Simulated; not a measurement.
input.yaml

```yaml
crystal:
  lattice:
    - [0.0, 2.7383746181, 2.7383746181]
    - [2.7383746181, 0.0, 2.7383746181]
    - [2.7383746181, 2.7383746181, 0.0]
  atoms:
    - { symbol: Zn, position: [0.125, 0.125, 0.125] }
    - { symbol: Zn, position: [0.875, 0.875, 0.875] }
hamiltonian:
  xc: rpbe
  pseudopotentials:
    kind: paw
    paw:
      Zn: "pseudopotentials/Zn.paw"
basis:
  ecutwfc: 420
  fft_grid_basis: typed
kpoints:
  mp_grid: { grid: [10, 10, 10], shift: [0, 0, 0] }
magnetization:
  spin_polarized: false
scf:
  occupations: { method: fermi_dirac, width: 0.1 }
relax:
  max_steps: 60
  f_tol: 0.01
  cell: {}
```

Output

```
Engine: dft, x86_64-unknown-linux-gnu
Pseudopotentials: kind: paw
Pseudopotential: Zn, paw, valence charge 12, recommended cutoff 420 eV (normal) 
Functional definition: RPBE
  parameter kappa = 0.804
  parameter beta = 0.06672455060314922
  exchange = rpbe_x(kappa = kappa, mu = beta*pi^2/3)
  correlation = pbe_c(beta = beta)
Crystal: 2 atoms, lattice volume = 41.068 Å³
Basis set: ecut = 420 eV, 821 PW (Γ), exchange–correlation on 54×54×54 points (8 copies of the dense FFT grid, shifted against one another)
Bands: 16, of which v1, the nominal top of the filled ones, is band 12 counted from 1 (11 counted from 0)
Symmetry: 48 space group operations
Space group: Fd-3m (ITA 227), of the structure as read, at distance tolerance 3.5e-5 Å
k-points: 47 of 1000
Non-local potential: Zn, projectors of the file, l = 0: 2, l = 1: 2, l = 2: 3, l = 3: 1
PAW form: soft (Blöchl's): semilocal exchange-correlation on the pseudo side does not see the compensation charge
PAW frozen core: Zn, regenerated for the run's functional, and the local potential with it (the file was generated under x = pbe(κ = 0.804, μ = 0.2195149727645171), c = pbe(β = 0.06672455060314922))
PAW one-centre angular grid: Zn, 590 points (default); XC on 64 Gauss nodes
Initial density: superposition of atomic densities (neutral atoms: chi_scale 0, normalization atom), corrected by the library's trained network
Initial wavefunctions: pseudopotential atomic-orbital guess
Functional: x = rpbe, c = pbe(β = 0.06672455060314922)
SCF iter   1: F=—  HF=-6647.790683 eV  |F-HF|=—  |Δ(HF+E_count)|=         —  Δρ=6.17e-3  dr2=8.13e-3  ethr=1.77e-3  ⟨swp⟩=5.3  Hψ=3952  notcnv=0
SCF iter   2: F=—  HF=-6647.788583 eV  |F-HF|=—  |Δ(HF+E_count)|=   2.10e-3  Δρ=1.77e-3  dr2=5.23e-4  ethr=3.39e-5  ⟨swp⟩=2.0  Hψ=1757  notcnv=0  defer=2
SCF iter   3: F=—  HF=-6647.787721 eV  |F-HF|=—  |Δ(HF+E_count)|=   8.62e-4  Δρ=4.64e-4  dr2=4.53e-5  ethr=2.18e-6  ⟨swp⟩=2.0  Hψ=1305  notcnv=0  defer=2
SCF iter   4: F=—  HF=-6647.787731 eV  |F-HF|=—  |Δ(HF+E_count)|=   9.68e-6  Δρ=2.03e-4  dr2=9.82e-6  ethr=1.89e-7  ⟨swp⟩=2.0  Hψ=1307  notcnv=0  defer=2
SCF iter   5: F=—  HF=-6647.787740 eV  |F-HF|=—  |Δ(HF+E_count)|=   9.10e-6  Δρ=1.65e-4  dr2=5.47e-6  ethr=4.09e-8  ⟨swp⟩=2.0  Hψ=1307  notcnv=0  defer=2
SCF iter   6: F=—  HF=-6647.787739 eV  |F-HF|=—  |Δ(HF+E_count)|=   4.00e-7  Δρ=9.79e-5  dr2=2.05e-6  ethr=2.28e-8  ⟨swp⟩=2.0  Hψ=1179  notcnv=0  defer=2
SCF iter   7: F=—  HF=-6647.787739 eV  |F-HF|=—  |Δ(HF+E_count)|=   5.35e-7  Δρ=3.20e-5  dr2=2.24e-7  ethr=8.53e-9  ⟨swp⟩=2.6  Hψ=1264  notcnv=0  defer=2
SCF iter   8: F=-6647.787739 eV  HF=-6647.787739 eV  |F-HF|=8.16e-9  |Δ(HF+E_count)|=   6.41e-8  Δρ=5.79e-6  dr2=7.23e-9  ethr=4.17e-10  ⟨swp⟩=4.6  Hψ=2834  notcnv=0
...
SCF iter   1: F=—  HF=-6648.076764 eV  |F-HF|=—  |Δ(HF+E_count)|=         —  Δρ=1.23e-5  dr2=2.86e-8  ethr=2.86e-6  ⟨swp⟩=2.0  Hψ=5232  notcnv=0
eigensolver tolerance schedule: the retry pair's looser diagonalisation over-reported the residual by 23976.35 of it (diagonalisation noise at an unbounded share of the residual, at the tolerance the schedule requests for it); recorded, not acted on — ethr = c·dr2/N_el stays at c = 1.0e-1
SCF iter   2: F=—  HF=-6648.076762 eV  |F-HF|=—  |Δ(HF+E_count)|=   1.66e-6  Δρ=3.27e-5  dr2=3.18e-7  ethr=1.19e-10  ⟨swp⟩=3.6  Hψ=1862  notcnv=0
SCF iter   3: F=—  HF=-6648.076762 eV  |F-HF|=—  |Δ(HF+E_count)|=   7.53e-8  Δρ=2.70e-5  dr2=2.10e-7  ethr=1.19e-10  ⟨swp⟩=3.6  Hψ=1751  notcnv=0
SCF iter   4: F=—  HF=-6648.076762 eV  |F-HF|=—  |Δ(HF+E_count)|=   9.28e-8  Δρ=1.14e-5  dr2=3.67e-8  ethr=1.19e-10  ⟨swp⟩=2.0  Hψ=1312  notcnv=0
SCF iter   5: F=—  HF=-6648.076762 eV  |F-HF|=—  |Δ(HF+E_count)|=   1.83e-8  Δρ=2.45e-6  dr2=1.69e-9  ethr=1.19e-10  ⟨swp⟩=2.0  Hψ=1238  notcnv=0
SCF iter   6: F=—  HF=-6648.076762 eV  |F-HF|=—  |Δ(HF+E_count)|=  8.78e-10  Δρ=2.79e-7  dr2=2.18e-11  ethr=7.03e-12  ⟨swp⟩=2.0  Hψ=1249  notcnv=0
SCF iter   7: F=-6648.076762 eV  HF=-6648.076762 eV  |F-HF|=9.09e-13  |Δ(HF+E_count)|=  1.09e-11  Δρ=1.83e-8  dr2=7.44e-14  ethr=1.00e-12  ⟨swp⟩=5.1  Hψ=3220  notcnv=0
SCF 8 converged in 7 iterations: F = -6648.076762 eV  dr2 = 7.44e-14
relax step   8: F+E_penalty+E_count = -6648.07676168 eV  Δ(F+E_penalty+E_count) = -1.687e-4 eV  max|allowed force component| = 3.238e-16 eV/Å  Δτ_max = 0.0000 Å  P = +0.040 GPa  Ω = 53.267 Å³  stress off target by 4.03e-2 GPa  SCF on the basis re-selected at this cell (its energy is not comparable with the rows above)  (7 SCF iters)
basis re-selected at this cell: Δ(F+E_penalty+E_count) = -1.687e-4 eV, ΔP = -0.003 GPa vs the last step (what re-selecting the basis moved, of the pressure what is left beyond the Pulay correction that the steps carried, after the strain that the cell walked since its last selection, with what the two solves' SCF thresholds leave and, on support functions, any second-order correction that the steps lacked; it is no measure of the basis error at this ecutwfc). This SCF's stress stands 4.03e-2 GPa from its target on what of the cell is left free (relax.cell.stress_tol is 5.00e-2 GPa) and its largest allowed force component is 3.24e-16 eV/Å (relax.f_tol is 1.00e-2 eV/Å): within both
SCF converged after 7 iterations
Free energy (F): -6648.076762 eV
Harris-Foulkes:  -6648.076762 eV  (|F-HF|=9.09e-13)
Internal energy: -6648.040401 eV  (E = F + TS)
E sigma→0 (E₀):  -6648.058581 eV
Entropy (-TS):   -0.036361 eV (-18.180 meV/atom)
Fermi energy:    4.716676 eV
--- Per-component energies (eV) ---
  E_band       = -41.693195
  E_kinetic    = 258.675029
  E_local      = -4010.136110  (includes V_loc(G=0)·N_el)
  E_nonlocal   = 1221.667869
  E_hartree    = 1685.664558
  E_xc         = -273.358071
  E_vxc        = -99.992438  (∫ρ·V_xc dr)
  E_paw        = -3660.270657  (= ΣΔE_a)
  E_vpaw       = -783.235926  (= ΣTr[D̂ρ^β])
  E_aug_tail   = -0.000754  (compensation charges beyond the density's cutoff)
  E_ewald      = -1870.134276
  E_core_change = -0.147990  (= ΣΔE_core)
  E_smearing   = -0.036361  (= −TS)
  E_closure    = 0.000000  (closes the sum)
  Σ components = -6648.076762   (vs F -6648.076762, Δ=0.00e0)
--- Forces (eV/Å), atoms counted from 1 ---
  atom   1  Zn     0.00000000     0.00000000     0.00000000
  atom   2  Zn    -0.00000000    -0.00000000    -0.00000000
  max |Σ_I F_I| component: 1.48e-16 eV/Å
--- Stress (GPa, compression-positive) ---
        0.040325      -0.000000       0.000000
        0.000000       0.040325       0.000000
        0.000000       0.000000       0.040325
  P = ⅓ Tr σ = 0.0403 GPa (0.403 kbar)
--- Relaxed structure (6 steps of the walk, 6 accepted, 2 SCFs on fresh bases) ---
  F+E_penalty+E_count = -6648.07676168 eV   max|allowed force component| = 3.238e-16 eV/Å   (the final SCF, on the basis selected at the relaxed cell)
  cell:  # Å, volume = 53.2668 Å³
    - [3.311991821558667e-33, 2.9863602756518346, 2.9863602756518346]
    - [2.9863602756518346, 2.7132856073403686e-33, 2.9863602756518346]
    - [2.9863602756518346, 2.9863602756518346, 3.6559294336025847e-33]
  atoms:
    - { symbol: Zn, position: [0.12500000000000003, 0.12500000000000003, 0.12500000000000003] }
    - { symbol: Zn, position: [0.8750000000000001, 0.8750000000000001, 0.8750000000000001] }
```

Time and hardware: the RPBE relaxation behind this (2 atoms in its input) took 10 s (wall time) on 2 threads of Intel Xeon Platinum 8375C (Ice Lake). The host was shared with other jobs. The program was a development build.
